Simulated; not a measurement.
# Sn₂GeTe₄, before and after

Recipe of this trial structure of Sn₂GeTe₄: species swapped into a database cell of Cu2WS4 (I-42m, No. 121), with Sn on the Cu sites, Ge on the W sites and Te on the S sites. Its size is a rough estimate.

start.cif

```cif
data_structure
_symmetry_space_group_name_H-M 'I-42m'
_symmetry_Int_Tables_number 121
_cell_length_a 6.3091
_cell_length_b 6.3091
_cell_length_c 11.6681
_cell_angle_alpha 90.000
_cell_angle_beta 90.000
_cell_angle_gamma 90.000
_cell_volume 464.45
loop_
_atom_site_label
_atom_site_type_symbol
_atom_site_symmetry_multiplicity
_atom_site_Wyckoff_symbol
_atom_site_fract_x
_atom_site_fract_y
_atom_site_fract_z
_atom_site_occupancy
Sn1 Sn 4 c 0.50000 0.00000 0.00000 1
Ge1 Ge 2 a 0.00000 0.00000 0.00000 1
Te1 Te 8 i 0.23810 0.23810 0.11890 1
```

Level of theory: DFT PBE, scalar-relativistic, plane waves, PAW. Cutoff 420 eV, Gaussian smearing, Γ-centred meshes. Cell and atoms relax first on a coarse mesh, the cell is then made exact in the group found at 0.06 to 0.08 Å, and last on a converged mesh; the steps can't lower the symmetry of their start. No spin polarisation.

end.cif

```cif
data_structure
_symmetry_space_group_name_H-M 'I-42m'
_symmetry_Int_Tables_number 121
_cell_length_a 7.5671
_cell_length_b 7.5671
_cell_length_c 8.5231
_cell_angle_alpha 90.000
_cell_angle_beta 90.000
_cell_angle_gamma 90.000
_cell_volume 488.05
loop_
_atom_site_label
_atom_site_type_symbol
_atom_site_symmetry_multiplicity
_atom_site_Wyckoff_symbol
_atom_site_fract_x
_atom_site_fract_y
_atom_site_fract_z
_atom_site_occupancy
Sn1 Sn 4 c 0.50000 0.00000 0.00000 1
Ge1 Ge 2 a 0.00000 0.00000 0.00000 1
Te1 Te 8 i 0.20533 0.20533 0.17940 1
```

The symmetry stays I-42m (No. 121). The volume per atom grows by 5.1 %, from 33.2 to 34.9 Å³. The shortest distance goes from 2.54 Å (Ge–Te) to 2.68 Å (Ge–Te). The ratio c/a of the conventional cell changes by a factor of 0.61.

```json
{
  "Volume per atom": "34.9 Å³",
  "Density": "5.6 g/cm³",
  "Energy over the elements": "−0.08 eV/atom",
  "Gap on the 6×6×6 mesh of the 7-atom cell": "0 eV (a metal)"
}
```

Energies over the elements count from the elements' standard structures at the same level, with no fitted energy shifts. The references include grey tin.

The last run used Gaussian smearing of 0.10 eV. No dispersion correction is applied, so the spacing and binding between layers, chains or molecules are poorly described. Spin–orbit coupling, which can matter for Te, is left out. The zero gap may come from the functional, which often closes small gaps. The reference form of Te is held partly by dispersion forces, which this level lacks. A structure relaxed within its symmetry needn't be a true minimum. Another cell of the same search, in R-3m, lies 89 meV/atom lower, so this cell isn't the stable form at this level.

Time and hardware: 3 of the runs behind this (PBE cell relaxation; inputs of 7 atoms) took 5.5 to 20 min of wall time each, on one thread of Intel Xeon at 2.7 GHz. Launch command: `dft run input.yaml --threads 1 --pin off --max-ram 2560MiB --backend cpu --events-out ev --progress --plain --runs-dir out`. The hosts were shared with other jobs. The program was a development build.
